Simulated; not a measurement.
All numbers below come from DFT PBE, scalar-relativistic, plane waves, PAW. All cells share a 420 eV cutoff and Γ-centred k meshes spaced about 0.3 Å⁻¹ or finer (0.25 for metals, 2π included). No spin polarisation.

Relaxed structures of TaSi5B2, with energies over the first row. Coordination counts Si or Ta atoms around B (for each partner element, those within 1.25 times its shortest distance or 1.15 times the sum of covalent radii, where it is the nearest in units of that sum or under 1.3; a plus sign parts groups by distance over the sum of covalent radii).

| # | form | sites | V (Å³/atom) | coordination | ΔE (meV/atom) |
| --- | --- | --- | --- | --- | --- |
| 1 | P-3m1 | Ta 1b; Si 2d, 2c, 1a; B 2d | 13.5 | B 3+3 | 0 |
| 2 | C2 | Ta 2a; Si 2b, 2a, 2b, 4c; B 4c | 13.8 | B 2+3 | 186 |

A further structure, relaxed alike:

```xyz
8
Lattice="2.9962 0.0000 0.0000 -1.4981 2.5948 0.0000 0.0000 0.0000 13.5766" Properties=species:S:1:pos:R:3 pbc="T T T"
Ta    0.0000    0.0000    0.1604
Si    0.0000    0.0000    3.8235
Si    0.0000    1.7299    5.7966
Si    0.0000    0.0000    9.6494
Si    0.0000    1.7299   11.6194
Si    1.4981    0.8649    7.7394
B     0.0000    1.7299    1.8580
B     1.4981    0.8649    1.8482
```

Task: Place it among the others.

Result: It falls between rows 1 and 2, 45 meV/atom above row 1, with space group P3m1 (No. 156) and 13.2 Å³/atom. Counting Si or Ta atoms around B, this cell has B 3 and row 1 has B 3+3. This cell holds B–B nets (shortest 1.73 Å); row 1 holds Si–Si nets (shortest 2.48 Å). Ta is surrounded by 6 B at 2.42 Å, 3 Si at 2.73 Å and 6 Ta at 3.00 Å; Si on its first site has 6 B at 2.62–2.63 Å, 3 Si at 2.62 Å and 6 Si at 3.00 Å; Si on its second site is surrounded by 6 Si at 2.60–2.62 Å and 6 Si at 3.00 Å; B on its first site has 3 B at 1.73 Å, 3 Ta at 2.42 Å and 3 Si at 2.62 Å; 4 more sites not described.

Even the lowest cell shown lies +0.20 eV/atom against the elements' standard structures at this level. Spin–orbit coupling, which can matter for Ta, is left out. With atoms moved at random, the further cell (by 98 meV/atom) fell into a lower structure. Row 1 and row 2 had no clear such test and can be saddle points. Some candidate types were left out of the draw beforehand, so a known form may be missing.

Time and hardware: 3 of the runs behind this (PBE cell relaxation; inputs of 8 atoms) took 90 s to 4.7 min of wall time each, on one thread of Intel Xeon Platinum 8488C (Sapphire Rapids). Launch command: `dft run input.yaml --threads 1 --pin off --max-ram 2560MiB --backend cpu --events-out ev --progress --plain --runs-dir out`. The hosts were shared with other jobs. The program was a development build.
